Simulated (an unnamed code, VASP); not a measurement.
**One calculation of PtSe2, two programs**

```
CELL_PARAMETERS angstrom
3.70618 0.00000 0.00000
-1.85309 3.20965 0.00000
0.00000 0.00000 32.00000
ATOMIC_POSITIONS crystal
Pt 0.00000 0.00000 0.50000
Se 0.33333 0.66667 0.54141
Se 0.66667 0.33333 0.45859
```

The cell was built by a generator and needn't be a form met in nature.

Alike in both runs: functional PBE; dispersion D3(BJ); k mesh 9 × 9 × 1; occupations gaussian, width 0.02 eV; no spin polarisation.

The unnamed code relaxed the structure, and its values are those at the end. VASP's run is a single point on that final structure, the one shown.

|  | VASP | unnamed code |
| --- | --- | --- |
| version | VASP 6.6.1 | unnamed code |
| potentials or method | VASP PAW PBE potentials, release 64 (Pt, Se) | scalar-relativistic, plane waves, PAW |
| plane-wave cutoff (eV) | 520 | 420 |
| valence electrons in the cell | 22 | 50 |

The unnamed code gave:

* gap on the k mesh at the Fermi level (eV): 1.36
* least direct gap on the mesh (eV): 1.59

Problem. What did VASP give for the same quantities?

Solution. gap on the k mesh at the Fermi level (eV): 1.35; least direct gap on the mesh (eV): 1.58.

The functional is the same, so the differences come from potentials, cutoffs and numerics. The two sets of potentials don't hold the same shells in valence.

Caveats: spin-orbit coupling is left out, which moves the levels of the heavy elements.
